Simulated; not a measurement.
input.yaml

```yaml
crystal:
  lattice:
    - [14.0, 0.0, 0.0]
    - [0.0, 14.4, 0.0]
    - [0.0, 0.0, 14.8]
  atoms:
    - { symbol: Os, position: [0.5, 0.5, 0.5], spin: 6.0 }
  symmetry: { detect: false, time_reversal: true }
hamiltonian:
  xc: rpbe
  pseudopotentials:
    kind: paw
    paw:
      Os: "pseudopotentials/Os.paw"
basis:
  ecutwfc: 420
  fft_grid_basis: typed
kpoints:
  mp_grid: { grid: [1, 1, 1], shift: [0, 0, 0] }
magnetization:
  spin_polarized: true
scf:
  occupations: { method: fermi_dirac, width: 0.01 }
```

Output

```
Warning: where an SCF of this run starts from atoms to list the orders of its open shells, Os (site 0, from 0) starts with 4.00 μB on its 5d shell, in the place of the 6.00 μB that the deck gives it: its open shells can hold no more by Hund's first rule. To start from spheres of the given moment, type scf.initial_density.shell_occupations: []
Engine: dft, aarch64-unknown-linux-gnu
Pseudopotentials: kind: paw
Pseudopotential: Os, paw, valence charge 16, recommended cutoff 420 eV (normal) 
Functional definition: RPBE
  parameter kappa = 0.804
  parameter beta = 0.06672455060314922
  exchange = rpbe_x(kappa = kappa, mu = beta*pi^2/3)
  correlation = pbe_c(beta = beta)
Crystal: 1 atoms, lattice volume = 2983.680 Å³
Basis set: ecut = 420 eV, 58327 PW (Γ)
Bands: 15, of which v1, the nominal top of the filled ones, is band 8 counted from 1 (7 counted from 0)
Symmetry: 1 space group operations
k-points: 1
Non-local potential: Os, projectors of the file, l = 0: 3, l = 1: 2, l = 2: 2, l = 3: 1
PAW form: soft (Blöchl's): semilocal exchange-correlation on the pseudo side does not see the compensation charge
PAW frozen core: Os, regenerated for the run's functional, and the local potential with it (the file was generated under x = pbe(κ = 0.804, μ = 0.2195149727645171), c = pbe(β = 0.06672455060314922))
PAW one-centre angular grid: Os, 590 points (default); XC on 64 Gauss nodes
Initial density: superposition of atomic densities (neutral atoms: chi_scale 0, normalization atom)
Starting moments: Σ|m| = 6 μB on 1 of 1 site
Initial wavefunctions: pseudopotential atomic-orbital guess
Functional: x = rpbe, c = pbe(β = 0.06672455060314922)
iter 1 solved again at ethr=6.31e-5 eV; its pass at ethr=3.10e-3 eV (dr2=1.01e-2 eV) is discarded
SCF iter   1: F=—  HF=-11389.867189 eV  |F-HF|=—  |Δ(HF+E_count)|=         —  Δρ=3.68e-3 (↑7.26e-4 ↓3.68e-3)  dr2=1.07e-1  dr2_m=9.93e-2  M=4.000 μB ∫|m|=4.038 μB  β_m=0.30  ethr=6.31e-5  ⟨swp⟩=3.0  Hψ=261  notcnv=0
Mixer restart at iter 1: flushing history
eigensolver tolerance schedule calibrated: the retry pair's looser diagonalisation under-reported the residual by θ = 0.91 (0.54/decade); ethr = c·dr2/N_el runs at the constant in force after the calibration composes with the one it found (an armed cap, an earlier calibration), c = 3.5e-3
SCF iter   2: F=—  HF=-11389.999396 eV  |F-HF|=—  |Δ(HF+E_count)|=   1.32e-1  Δρ=2.64e-3 (↑4.95e-4 ↓2.64e-3)  dr2=5.21e-2  dr2_m=5.30e-2  M=4.000 μB ∫|m|=4.040 μB  β_m=0.65  ethr=2.33e-5  ⟨swp⟩=5.0  Hψ=72  notcnv=0
SCF iter   3: F=—  HF=-11390.018354 eV  |F-HF|=—  |Δ(HF+E_count)|=   1.90e-2  Δρ=1.15e-4 (↑1.15e-4 ↓8.42e-5)  dr2=7.54e-4  dr2_m=1.31e-4  M=4.000 μB ∫|m|=4.046 μB  β_m=0.59  ethr=1.14e-5  ⟨swp⟩=7.5  Hψ=107  notcnv=0
SCF iter   4: F=—  HF=-11390.018553 eV  |F-HF|=—  |Δ(HF+E_count)|=   1.99e-4  Δρ=4.73e-5 (↑4.73e-5 ↓3.79e-5)  dr2=5.24e-5  dr2_m=1.17e-5  M=4.000 μB ∫|m|=4.046 μB  β_m=0.74  ethr=1.64e-7  ⟨swp⟩=4.5  Hψ=88  notcnv=0  defer=1
...
SCF iter  31: F=-11390.020412 eV  HF=-11390.019646 eV  |F-HF|=7.66e-4  |Δ(HF+E_count)|=   4.01e-2  Δρ=2.55e-4 (↑1.63e-5 ↓2.55e-4)  dr2=6.17e-4  dr2_m=4.93e-4  M=4.000 μB ∫|m|=4.047 μB  ethr=2.97e-12  ⟨swp⟩=1.0  Hψ=195  notcnv=0
Mixer restart at iter 31: flushing history
iteration 31: the SCF's residuals had fallen too slowly under its mixing. It goes on by minimising its free energy, and can end on another state than longer mixing would; under `scf.algorithm: density_mixing` no SCF does so, but by `scf.convergence.dm_fallback`
SCF iter  32: F=—  HF=-11390.079712 eV  |F-HF|=—  |Δ(HF+E_count)|=   6.01e-2  Δρ=6.16e-4 (↑6.16e-4 ↓2.68e-4)  dr2=1.97e-2  dr2_m=1.52e-3  M=4.000 μB ∫|m|=4.042 μB  ethr=2.97e-12  ⟨swp⟩=10.0  Hψ=367  notcnv=0
SCF iter  33: F=—  HF=-11390.073274 eV  |F-HF|=—  |Δ(HF+E_count)|=   6.44e-3  Δρ=1.60e-4 (↑7.18e-5 ↓1.60e-4)  dr2=9.07e-4  dr2_m=1.80e-4  M=4.000 μB ∫|m|=4.042 μB  ethr=2.97e-12  ⟨swp⟩=10.5  Hψ=239  notcnv=0
SCF iter  34: F=—  HF=-11390.073174 eV  |F-HF|=—  |Δ(HF+E_count)|=   1.00e-4  Δρ=1.55e-5 (↑8.44e-6 ↓1.55e-5)  dr2=6.19e-6  dr2_m=2.14e-6  M=4.000 μB ∫|m|=4.042 μB  ethr=2.97e-12  ⟨swp⟩=6.5  Hψ=189  notcnv=0
SCF iter  35: F=—  HF=-11390.073179 eV  |F-HF|=—  |Δ(HF+E_count)|=   5.45e-6  Δρ=2.98e-6 (↑2.98e-6 ↓1.49e-6)  dr2=2.47e-7  dr2_m=4.90e-8  M=4.000 μB ∫|m|=4.042 μB  ethr=2.97e-12  ⟨swp⟩=3.5  Hψ=163  notcnv=0
SCF iter  36: F=—  HF=-11390.073180 eV  |F-HF|=—  |Δ(HF+E_count)|=   8.75e-7  Δρ=1.54e-6 (↑1.54e-6 ↓6.56e-7)  dr2=1.22e-7  dr2_m=1.31e-8  M=4.000 μB ∫|m|=4.042 μB  ethr=2.97e-12  ⟨swp⟩=2.0  Hψ=125  notcnv=0
SCF iter  37: F=-11390.073180 eV  HF=-11390.073180 eV  |F-HF|=2.21e-9  |Δ(HF+E_count)|=   1.14e-7  Δρ=4.44e-7 (↑2.92e-7 ↓4.44e-7)  dr2=7.21e-9  dr2_m=2.04e-9  M=4.000 μB ∫|m|=4.042 μB  ethr=2.97e-12  ⟨swp⟩=1.5  Hψ=108  notcnv=0
SCF iter  38: F=-11390.073180 eV  HF=-11390.073180 eV  |F-HF|=2.19e-9  |Δ(HF+E_count)|=  1.46e-11  Δρ=4.44e-7 (↑2.92e-7 ↓4.44e-7)  dr2=7.20e-9  dr2_m=2.04e-9  M=4.000 μB ∫|m|=4.042 μB  ethr=1.57e-12  ⟨swp⟩=1.0  Hψ=105  notcnv=0
SCF 1 converged in 38 iterations: F = -11390.073180 eV  dr2 = 7.20e-9
iteration 38: the least curvature of the free energy that was read at this close is 0.001 (0.097 in the run's own bands): near zero (its residual is 0.005), and the free energy falls along no way that was tried (none was if the reading's last walks met no value under 0.05)
at 14 of the mixer's solves, the last at iteration 29, it left a direction of its history that read negative out of its fit and stepped the other way along it
SCF converged after 38 iterations
Stability not told: the lowest value that the SCF's own minimisation read on its close, 6.6e-2 (residual 1.4e-3), is positive but too near zero to vouch for directions that it does not look along, and a probe of this close did not settle it: no lower mode is shown, and none is ruled out
Magnetization: 4.0000 μB (10.0000 up, 6.0000 down)
Absolute magnetization: 4.0423 μB (∫|ρ↑−ρ↓|, with the PAW one-centre terms)
Spin contamination: 0.0116 ħ² per cell (⟨S²⟩ above its minimum at these occupations)
Per-site moments (μB) at R_I (Å): [(4.000028873850607, 5.775)]
Free energy (F): -11390.073180 eV
Harris-Foulkes:  -11390.073180 eV  (|F-HF|=2.19e-9)
Internal energy: -11390.073180 eV  (E = F + TS)
E sigma→0 (E₀):  -11390.073180 eV
Entropy (-TS):   -0.000001 eV (-0.001 meV/atom)
Fermi energy:    -4.646205 eV
--- Per-component energies (eV) ---
  E_band       = -531.911175
  E_kinetic    = 555.106571
  E_local      = -3989.075875  (includes V_loc(G=0)·N_el)
  E_nonlocal   = -0.045325
  E_hartree    = 1692.583260
  E_xc         = -260.606329
  E_vxc        = -274.344576  (∫ρ·V_xc dr)
  E_paw        = -9025.038015  (= ΣΔE_a)
  E_vpaw       = -208.722998  (= ΣTr[D̂ρ^β])
  E_aug_tail   = -0.000065  (compensation charges beyond the density's cutoff)
  E_ewald      = -362.973644
  E_core_change = -0.023758  (= ΣΔE_core)
  E_smearing   = -0.000001  (= −TS)
  E_closure    = -0.000000  (closes the sum)
  Σ components = -11390.073180   (vs F -11390.073180, Δ=0.00e0)
--- Band table (eV) ---
  k-point 0 ↑: bands = ["-91.4983", "-51.6200", "-50.8950", "-50.8942", "-7.0362", "-7.0358", "-6.9896", "-6.9692", "-6.3832", "-6.2702", "-1.2824", "-1.2814", "-1.2690", "-0.0586", "0.6675"]
  k-point 0 ↓: bands = ["-89.8161", "-49.1008", "-48.8268", "-48.8264", "-4.9723", "-4.7770", "-4.5154", "-4.2569", "-4.2564", "-3.5984", "-0.8949", "-0.7300", "-0.7274", "-0.0663", "0.6314"]
```

Launched by

```sh
dft run input.yaml --threads 4 --pin off --max-ram 8192MiB --backend cpu --events-out ev --progress --plain --runs-dir out
```

On 4 threads of Arm Neoverse V2 (shared host) this took about 34 s of wall time and 130 s of CPU time, with 1.6 GiB at the peak.
